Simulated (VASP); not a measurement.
Write the native input for VASP 6.6.1 that does the following.

| Quantity | Value |
| --- | --- |
| Task | single point |
| Functional | PBE |
| Dispersion | D3(BJ) |
| Potentials or basis | VASP PAW PBE potentials, release 64 (O, C) |
| Cutoff | 520 eV |
| k mesh | 1 × 1 × 1 |
| Occupations | gaussian, width 0.01 eV |
| Spin | no spin polarisation |
| Further INCAR settings | ALGO = Normal; EDIFF = 1e-06; ISYM = 0 |

The structure of O2C lies in POSCAR:

```
CO2                                     
1.0
   12.1554342666      0.0000000000      0.0000000000
    0.0000000000     12.6554342666      0.0000000000
    0.0000000000      0.0000000000     13.1554342666
  O               C             
     2     1
Selective dynamics
Direct
     0.4862752546000024    0.5649009669999998    0.4370815808999993   F   F   F
     0.5145190010528863    0.4394693769791599    0.5665609947385249   T   T   T
     0.5003978090328378    0.5021838403526742    0.5018258090849687   T   T   T
```

The input as run:

INCAR

```
SYSTEM = CO2
  PREC = Accurate
  ENCUT = 520
  EDIFF = 1E-6
  ISMEAR = 0
  SIGMA = 0.01
  LREAL = .False.
  LASPH = .True.
  NELM = 80
  ALGO = Normal
  ISIF = 2
  LWAVE = .False.
  LCHARG = .False.
  GGA = PE
  IVDW = 12
  ISYM = 0
```

KPOINTS

```
regular mesh
0
Gamma
  1 1 1
  0 0 0
```

Potentials or basis: VASP PAW PBE potentials, release 64 (O, C).

Command:

```sh
$ cat potpaw_PBE.64/O/POTCAR potpaw_PBE.64/C/POTCAR > POTCAR
$ mpirun -np 4 vasp_gam > vasp.out
```

It gave:

- Largest force: 0.013 eV/Å
- Gap between the frontier levels: 8.03 eV
- Dispersion energy per atom: -0.009 eV

Caveat: the standard files for N, O and F lose accuracy on very short bonds.

It took 21 s on 4 MPI ranks on AMD EPYC 9R45 (Zen 5) (shared host), peak memory 0.5 GiB a rank.
